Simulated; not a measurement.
**Relaxing Sb2Rh**

These are results of DFT PBE, scalar-relativistic, plane waves, PAW, not measurements. Cutoff 420 eV, Γ-centred k mesh, Gaussian smearing, no spin polarisation in the final step.

Sb2Rh was placed on the fluorite structure type (Fm-3m, No. 225), with Rh in place of Ca, Sb in place of F, at a guessed volume.

```
Sb Rh
1.0
     0.00000    3.17661    3.17661
     3.17661    0.00000    3.17661
     3.17661    3.17661    0.00000
Sb Rh
2 1
Direct
  0.25000 0.25000 0.25000
  0.75000 0.75000 0.75000
  0.00000 0.00000 0.00000
```

Steps on the 6×6×6 mesh (3 atoms). 4 of 5 steps are shown, and the free energy counts from the last. Trial steps that were taken back and renewals of the plane-wave basis can be among the rows.

```tsv
step	ΔF (meV/atom)	V (Å³/atom)	P (GPa)
1	32.6	21.37	7.75
2	41.3	24.63	-6.58
3	0.7	22.92	-0.46
5	0.0	22.82	-0.07
```

A final relaxation ran on a 12×12×12 mesh. The relaxed crystal, Fm-3m (No. 225):

```cif
data_structure
_symmetry_space_group_name_H-M 'Fm-3m'
_symmetry_Int_Tables_number 225
_cell_length_a 6.4901
_cell_length_b 6.4901
_cell_length_c 6.4901
_cell_angle_alpha 90.000
_cell_angle_beta 90.000
_cell_angle_gamma 90.000
_cell_volume 273.37
loop_
_atom_site_label
_atom_site_type_symbol
_atom_site_symmetry_multiplicity
_atom_site_Wyckoff_symbol
_atom_site_fract_x
_atom_site_fract_y
_atom_site_fract_z
_atom_site_occupancy
Sb1 Sb 8 c 0.25000 0.75000 0.75000 1
Rh1 Rh 4 a 0.00000 0.00000 0.00000 1
```

```yaml
Volume_per_atom: 22.78 Å³
Density: 8.42 g/cm³
Energy_over_the_elements: -0.30 eV/atom
Gap_on_the_12×12×12_mesh: 0 eV (a metal)
```

The zero of energy is the elements' standard structures at the same level; no fitted shifts are applied.

The final run used a 12×12×12 mesh on its 3-atom cell and 0.10 eV smearing. The k mesh leaves about 4 meV/atom of noise in metals. Spin–orbit coupling is left out.

A later test with randomly moved atoms came back to it.

Cost: 5 runs of about 4.7 core-minutes in all, on Intel Xeon 6975P-C (Granite Rapids) (shared hosts).